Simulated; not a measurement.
Computed with an electronic-structure code, DFT PBE, scalar-relativistic, plane waves, PAW. All cells share a 420 eV cutoff and Γ-centred k meshes spaced at most about 0.3 Å⁻¹ (about 0.25 or finer for metals, 2π included). No spin polarisation in the final relaxations.

All energies are static (0 K, no zero-point motion).

Compare these two cells of Al3Cu2, each relaxed at this level.

A.

```yaml
crystal:
  lattice:
    - [3.25633, 0.00000, 0.00000]
    - [0.00000, 3.25633, 0.00000]
    - [0.00000, 0.00000, 7.71119]
  atoms:
    - { symbol: Al, position: [0.00000, 0.00000, 0.31875] }
    - { symbol: Al, position: [0.00000, 0.00000, 0.68125] }
    - { symbol: Al, position: [0.50000, 0.50000, 0.00000] }
    - { symbol: Cu, position: [0.00000, 0.00000, 0.00000] }
    - { symbol: Cu, position: [0.50000, 0.50000, 0.50000] }
```

B.

```yaml
crystal:
  lattice:
    - [4.14299, 0.00000, 0.00000]
    - [-2.07150, 3.58794, 0.00000]
    - [0.00000, 0.00000, 5.03997]
  atoms:
    - { symbol: Al, position: [0.00000, 0.00000, 0.00000] }
    - { symbol: Al, position: [0.33333, 0.66667, 0.64872] }
    - { symbol: Al, position: [0.66667, 0.33333, 0.35128] }
    - { symbol: Cu, position: [0.33333, 0.66667, 0.15967] }
    - { symbol: Cu, position: [0.66667, 0.33333, 0.84033] }
```

Task: Which would you expect to be lower, and how large is the difference?

Result: B is lower, by 289 meV/atom. A has space group P4/mmm (No. 123), 16.4 Å³/atom and no gap on its mesh; B has space group P-3m1 (No. 164), 15.0 Å³/atom and no gap. Counting all near atoms (those within 1.25 times the shortest distance at each site; a plus sign parts nearer from farther groups; a slash parts the counts of unlike sites), A has Al 4/6, Cu 6/8+4 and B has Al 11/6+6, Cu 8+3. The denser one is the lower, and pressure would at first widen the difference. In A, Al on a site of symmetry 4mm has 1 Cu at 2.46 Å, 4 Cu at 2.69 Å and 1 Al at 2.80 Å; around Al on a site of symmetry 4/mmm lie 4 Cu at 2.30 Å; around Cu on its first site lie 4 Al at 2.30 Å and 2 Al at 2.46 Å; 1 more site not described. In B, Al on a site of symmetry -3m has 6 Cu at 2.52 Å and 6 Al at 2.98 Å; Al on a site of symmetry 3m has 5 Cu at 2.46–2.58 Å and 6 Al at 2.82–2.98 Å; Cu has 8 Al at 2.46–2.58 Å and 3 Cu at 2.88 Å. Both come from invented guesses.

Cells relaxed within their symmetry can be saddle points.

Cost: of two of the runs behind this (PBE cell relaxation; inputs of 5 atoms), the shorter needed 68 s of wall time and the longer 71 s, on one thread of Arm Neoverse V2. Launch command: `dft run input.yaml --threads 1 --pin off --max-ram 2560MiB --backend cpu --events-out ev --progress --plain --runs-dir out`. The hosts were shared with other jobs. The program was a development build.
